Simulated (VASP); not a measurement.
**VASP 6.6.1, PBE single-point calculation, SnS2 (CdCl2 (3R octahedral) bulk)**

INCAR

```
ISIF = 2
LASPH = .TRUE.
NSW = 0
LWAVE = .FALSE.
EDIFF = 1E-7
GGA = PE
NBANDS = 20
SIGMA = 0.02
IBRION = -1
ENCUT = 520
LREAL = .FALSE.
NELM = 120
PREC = Accurate
ISMEAR = -1
LCHARG = .FALSE.
```

KPOINTS

```
KPOINTS created by Atomic Simulation Environment
0
Gamma
8 8 8
0 0 0
```

KPOINTS_OPT

```
special points
11
Reciprocal
0.0000000000 0.0000000000 0.0000000000 1
0.5000000000 0.0000000000 0.0000000000 1
0.5000000000 0.1872344083 -0.1872344083 1
0.8127655917 0.5000000000 0.1872344083 1
0.5000000000 0.5000000000 0.5000000000 1
0.3436172042 0.0000000000 -0.3436172042 1
0.6563827958 0.3436172042 0.0000000000 1
0.5000000000 0.5000000000 0.0000000000 1
0.6563827958 0.6563827958 0.1872344083 1
0.8127655917 0.3436172042 0.3436172042 1
0.1718086021 0.0000000000 -0.1718086021 1
```

POSCAR

```
Sn S
 1.0000000000000000
     1.8307252304451918    1.0569697046097715    6.0176040151792112
    -1.8307252304451918    1.0569697046097715    6.0176040151792112
     0.0000000000000000   -2.1139394092195429    6.0176040151792112
 Sn  S
   1   2
Cartesian
 -0.0000000000000000 -0.0000000000000000  0.0000000000000000
 -0.0000000000000000  0.0000000000000000  4.5554451568981520
  0.0000000000000001  0.0000000000000001 13.4973668886394815
```

VASP ran with the recommended PBE PAW datasets (26 valence electrons in the cell).

Command

```
mpirun -np 1 vasp_std
```

From OUTCAR

```
k-points           NKPTS =     65   k-points in BZ     NKDIM =     65   number of bands    NBANDS=     20

   NELECT =      26.0000    total number of electrons

   dimension x,y,z NGX =    48 NGY =   48 NGZ =   48
   dimension x,y,z NGXF=    96 NGYF=   96 NGZF=   96

  energy-cutoff  :      520.00
  volume of cell :       69.87
      direct lattice vectors                 reciprocal lattice vectors
     1.830725230  1.056969705  6.017604015     0.273115808  0.157683485  0.055393032
    -1.830725230  1.056969705  6.017604015    -0.273115808  0.157683485  0.055393032
     0.000000000 -2.113939409  6.017604015     0.000000000 -0.315366970  0.055393032

 k-points in reciprocal lattice and weights: KPOINTS created by Atomic Simulation Env
   0.00000000  0.00000000  0.00000000       0.002
   0.12500000  0.00000000  0.00000000       0.012
   0.25000000  0.00000000  0.00000000       0.012
   0.37500000  0.00000000  0.00000000       0.012
   0.50000000  0.00000000  0.00000000       0.006
   0.12500000  0.12500000  0.00000000       0.012
   0.25000000  0.12500000  0.00000000       0.023
   0.37500000  0.12500000  0.00000000       0.023
   ...

 E-fermi :   4.7902

 k-point     1 :       0.0000    0.0000    0.0000
  band No.  band energies     occupation
      1     -16.5653      2.00000
      2     -16.5653      2.00000
      3     -16.5254      2.00000
      4     -16.4979      2.00000
      5     -16.4979      2.00000
      6      -9.3712      2.00000
      7      -7.3675      2.00000
      8      -1.1159      2.00000
      9       3.7264      2.00000
     10       3.7264      2.00000
     11       4.0097      2.00000
     12       4.0097      2.00000
     13       4.2614      2.00000
     14       6.2925      0.00000
     15       7.9556      0.00000
     16       9.5983      0.00000
     17       9.5983      0.00000
     18      13.3268      0.00000
     19      13.4325      0.00000
     20      13.4325      0.00000

 k-point     2 :       0.1250    0.0000    0.0000
  band No.  band energies     occupation
      1     -16.5752      2.00000
      2     -16.5568      2.00000
      3     -16.5186      2.00000
      4     -16.5034      2.00000
      5     -16.4969      2.00000
      6      -9.1965      2.00000
      7      -7.2530      2.00000
      8      -1.0769      2.00000
      9       2.5065      2.00000
     10       3.2806      2.00000
     11       3.3349      2.00000
     12       4.1016      2.00000
     13       4.2074      2.00000
     14       7.0311      0.00000
     15       8.6385      0.00000
     16       9.5503      0.00000
     17      10.0033      0.00000
     18      12.6273      0.00000
     19      13.7283      0.00000
     20      13.8351      0.00000

 k-point     3 :       0.2500    0.0000    0.0000
  band No.  band energies     occupation
      1     -16.6025      2.00000
      2     -16.5417      2.00000
      3     -16.5194      2.00000
      4     -16.4960      2.00000
      5     -16.4887      2.00000
      6      -8.6933      2.00000
      7      -6.9831      2.00000
      8      -1.2424      2.00000
      9       1.0438      2.00000
     10       2.1797      2.00000
     11       2.6273      2.00000
     12       3.9758      2.00000
     13       4.0053      2.00000
     14       6.9456      0.00000
     15       9.2159      0.00000
     16      10.7663      0.00000
     17      10.8036      0.00000
     18      11.8371      0.00000
     19      13.4954      0.00000
     20      14.3988      0.00000

 k-point     4 :       0.3750    0.0000    0.0000
  band No.  band energies     occupation
      1     -16.6318      2.00000
      2     -16.5359      2.00000
      3     -16.5302      2.00000
      4     -16.4765      2.00000
      5     -16.4711      2.00000
      6      -7.9610      2.00000
      7      -6.8037      2.00000
      8      -2.0149      2.00000
      9       0.2849      2.00000
     10       1.7700      2.00000
     11       2.1368      2.00000
     12       3.5277      2.00000
     13       3.8501      2.00000
     14       6.3735      0.00000
     15       9.2264      0.00000
     16      11.1250      0.00000
     17      11.1800      0.00000
     18      11.6660      0.00000
     19      13.6483      0.00000
     20      14.6711      0.00000

 k-point     5 :       0.5000    0.0000    0.0000
  band No.  band energies     occupation
      1     -16.6442      2.00000
      2     -16.5354      2.00000
      3     -16.5345      2.00000
      4     -16.4684      2.00000
      5     -16.4618      2.00000
      6      -7.4111      2.00000
      7      -6.9255      2.00000
      8      -2.4593      2.00000
      9      -0.0454      2.00000
     10       1.9588      2.00000
     11       1.9723      2.00000
     12       3.1631      2.00000
     13       3.7830      2.00000
     14       6.1513      0.00000
     15       9.0291      0.00000
     16      11.2490      0.00000
     17      11.2592      0.00000
     18      11.3639      0.00000
     19      13.9962      0.00000
     20      14.9807      0.00000

 k-point     6 :       0.1250    0.1250    0.0000
  band No.  band energies     occupation
      1     -16.5752      2.00000
      2     -16.5568      2.00000
      3     -16.5186      2.00000
      4     -16.5034      2.00000
      5     -16.4969      2.00000
      6      -9.1909      2.00000
      7      -7.2658      2.00000
      8      -1.0454      2.00000
      9       2.4788      2.00000
     10       3.2440      2.00000
     11       3.3059      2.00000
     12       4.1496      2.00000
     13       4.2412      2.00000
     14       7.0339      0.00000
     15       8.6086      0.00000
     16       9.5233      0.00000
     17      10.0242      0.00000
     18      12.7171      0.00000
     19      13.6759      0.00000
     20      13.7482      0.00000

 k-point     7 :       0.2500    0.1250    0.0000
  band No.  band energies     occupation
      1     -16.5900      2.00000
      2     -16.5501      2.00000
      3     -16.5108      2.00000
      4     -16.5084      2.00000
      5     -16.4899      2.00000
      6      -8.8463      2.00000
      7      -7.0800      2.00000
      8      -1.0941      2.00000
      9       1.6298      2.00000
     10       1.8563      2.00000
     11       3.2972      2.00000
     12       3.5779      2.00000
     13       4.2372      2.00000
     14       7.2948      0.00000
     15       9.4314      0.00000
     16       9.7395      0.00000
     17      10.7690      0.00000
     18      12.0556      0.00000
     19      13.3750      0.00000
     20      14.1776      0.00000

 k-point     8 :       0.3750    0.1250    0.0000
  band No.  band energies     occupation
      1     -16.6131      2.00000
      2     -16.5457      2.00000
      3     -16.5201      2.00000
      4     -16.4951      2.00000
      5     -16.4727      2.00000
      6      -8.2152      2.00000
      7      -6.8402      2.00000
      8      -1.6754      2.00000
      9       0.7387      2.00000
     10       1.3245      2.00000
     11       2.4966      2.00000
     12       3.1766      2.00000
     13       4.0438      2.00000
     14       7.0313      0.00000
     15       9.9817      0.00000
     16      10.5502      0.00000
     17      11.1452      0.00000
     18      11.6614      0.00000
     19      13.1076      0.00000
     20      13.9755      0.00000

 k-point     9 :       0.5000    0.1250    0.0000
  band No.  band energies     occupation
      1     -16.6309      2.00000
      2     -16.5454      2.00000
      3     -16.5267      2.00000
      4     -16.4762      2.00000
      5     -16.4657      2.00000
      6      -7.4912      2.00000
      7      -6.8324      2.00000
      8      -2.4010      2.00000
      9       0.1691      2.00000
     10       1.3931      2.00000
     11       1.8920      2.00000
     12       3.2566      2.00000
     13       3.6083      2.00000
     14       6.7017      0.00000
     15       9.8320      0.00000
     16      10.7625      0.00000
     17      11.2473      0.00000
     18      11.5626      0.00000
     19      14.0041      0.00000
     20      14.3216      0.00000

 k-point    10 :      -0.3750    0.1250   -0.0000
  band No.  band energies     occupation
      1     -16.6309      2.00000
      2     -16.5453      2.00000
      3     -16.5267      2.00000
      4     -16.4762      2.00000
      5     -16.4657      2.00000
      6      -7.5227      2.00000
      7      -6.7923      2.00000
      8      -2.3819      2.00000
      9       0.1345      2.00000
     10       1.3694      2.00000
     11       1.8159      2.00000
     12       3.1832      2.00000
     13       3.8038      2.00000
     14       6.7132      0.00000
     15       9.8349      0.00000
     16      10.7967      0.00000
     17      11.2102      0.00000
     18      11.6721      0.00000
     19      13.9208      0.00000
     20      14.5035      0.00000

 ...

  Total        1.2576020      1.2576020      1.3418975      0.0000000     -0.0000000      0.0000000
  in kB       28.8398664     28.8398664     30.7729661      0.0000000     -0.0000000      0.0000000
  external PRESSURE =      29.4842329 kB  Pullay stress =       0.0000000 kB

 POSITION                                       TOTAL-FORCE (eV/Angst)
 -----------------------------------------------------------------------------------
      0.00000      0.00000      0.00000        -0.000000     -0.000000      0.000000
      0.00000      0.00000      4.55545         0.000000     -0.000000     -0.207252
      0.00000      0.00000     13.49737         0.000000      0.000000      0.207252
 -----------------------------------------------------------------------------------
    total drift:                               -0.000000     -0.000000     -0.000000

  FREE ENERGIE OF THE ION-ELECTRON SYSTEM (eV)
  ---------------------------------------------------
  free  energy   TOTEN  =       -13.1657505365 eV

  energy  without entropy=      -13.1657505365  energy(sigma->0) =      -13.16575054
```

| Property | Result |
| --- | --- |
| gap between bands v and c | 1.11 eV |
| least direct gap | 1.30 eV |
| pressure | 2.9 GPa |
| largest force | 0.21 eV/Å |

Band v is the last that the valence electrons fill when counted band by band, and c is the next.

The run took about 3.9 min on one core of a shared host (Intel Xeon Platinum 8488C) and held 0.36 GiB at most.
